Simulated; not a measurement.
**A strain series on SnS2 (CdI2 type): epitaxial in the xy plane**

SnS2, CdI2 type, relaxed with r2SCAN+rVV10, then strained (epitaxial in the xy plane; changes of length per length, axes as in the cell below) with the atoms relaxed again within the symmetry that is left. It is trigonal, P-3m1 (No. 164); conventional cell a = 3.661 Å, c = 5.962 Å, 23.06 Å³ an atom. Sn has 6 S at 2.57 Å; S has 3 Sn at 2.57 Å. No spin polarisation and no zero-point or thermal motion.

```yaml
crystal:
  lattice:
    - [3.66075, 0.00000, 0.00000]
    - [-1.83038, 3.17031, 0.00000]
    - [0.00000, 0.00000, 5.96178]
  atoms:
    - { symbol: Sn, position: [0.00000, 0.00000, 0.00000] }
    - { symbol: S, position: [0.33333, 0.66667, 0.24559] }
    - { symbol: S, position: [0.66667, 0.33333, 0.75441] }
```

Gaps are the least over each mesh (PBE 12×12×4, r2SCAN 12×12×4, HSE06 6×6×4 when unstrained) and the special points, which keep their unstrained names.

```tsv
strain (%)	free normal strain (%)	gap, PBE (eV)	gap, r2SCAN (eV)	gap, HSE06 (eV)	edges, HSE06
-3.0	+2.23	1.407	1.741	2.237	(0, 0.130, -0.161) → (0, 0.474, 0.362)
-1.5	+1.20	1.475	1.806	2.301	Γ–L (0.29) → (0, 0.469, 0.344)
-0.34	+0.17	1.457	1.778	–	–
0.0	0.00	1.432	1.750	2.315	Γ–K (0.23) → (0, 0.464, 0.323)
+0.35	-0.17	1.402	1.715	2.289	Γ–K (0.16) → (0, -0.461, -0.320)
+1.5	-1.23	1.262	1.564	2.145	Γ → (0, 0.456, 0.307)
+5.0	-4.62	0.667	1.024	1.511	Γ
```

Between zero and the nearest strains the slope of the HSE06 gap against strain is +0.010 eV per percent for negative and -0.075 for positive strain; it falls either way, as happens when edge states split or other valleys take over.

No spin-orbit coupling is included; it can move band edges with weight on the heavy atoms by tenths of an eV.

Where an edge lies off the special points, it is a point of the mesh or the k point where a search put PBE's edge or least direct gap, reused for the other functionals, whose own edges may lie a little apart.

The meshes of the hybrids are coarse, so their gaps aren't converged to the digits shown.

Wall-clock times with 3 atoms in the input: PBE single point (7 runs), 0.97 to 5.8 s each; r2SCAN single point (7 runs), 1.8 to 9.5 s each; HSE06 single point (6 runs), 26 s to 1.7 min each. They ran on 2 to 4 threads of various Arm Neoverse and Intel Xeon processors (where recorded). Launch command of the longest: `dft run input.yaml --threads 2 --pin off --max-ram 2211MiB --backend cpu --events-out ev --progress --plain --runs-dir out`. The times give a sense of scale, and aren't a controlled comparison. Some hosts were shared with other jobs. The program was a development build.
